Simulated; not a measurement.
## CaNi2P2: reading a single point

```yaml
crystal:
  lattice:
    - [0.00000, 3.80077, 0.00000]
    - [3.80077, 0.00000, 0.00000]
    - [1.90038, 1.90038, -4.92227]
  atoms:
    - { symbol: P, position: [0.36430, 0.36430, 0.27140] }
    - { symbol: P, position: [0.63570, 0.63570, 0.72860] }
    - { symbol: Ni, position: [0.75000, 0.25000, 0.50000] }
    - { symbol: Ni, position: [0.25000, 0.75000, 0.50000] }
    - { symbol: Ca, position: [0.00000, 0.00000, 0.00000] }
```

Single point with r2SCAN, no spin polarisation. Cutoff 500 eV, PAW datasets, 10×10×10 Γ-centred k mesh, fermi-dirac filling (width 0.1 eV).

Charges: Bader charges in e: Ca +1.39, Ni +0.03, P -0.72. In the mean Ca gives up most and P takes most.
Stress: The pressure is 4.5 GPa (compression positive), so with the atoms held at these fractions the cell would first expand; the forces are large, so a full relaxation may end otherwise. The principal stresses -0.2, 6.9, 6.9 GPa differ, so its shape would change too.
Formation energy: -0.88 eV an atom against the elements' usual phases (free molecules for gases, crystals otherwise, with no correction for O₂ or N₂), so it is bound against them; other compounds may still compete. Relaxing would lower it.
Forces: The largest is on P1 (and as large on other atoms): 0.85 eV/Å, components (0.00, 0.00, 0.85). It makes 121° with the line to a nearest neighbour, Ni3 at 2.21 Å.
Electronic structure: It is a metal, with about 2.5 states/eV a cell as the mean within 0.25 eV of the Fermi level, mostly Ni d (49 %) and P p (34 %).

Origin: a known structure type with other elements, at an estimated volume, so it need not be a known compound. Caveats: no spin polarisation, so a magnetic state may lie lower.

The run behind this (5 atoms in its input) needed 92 s on one thread (processor not recorded). The program was a development build.
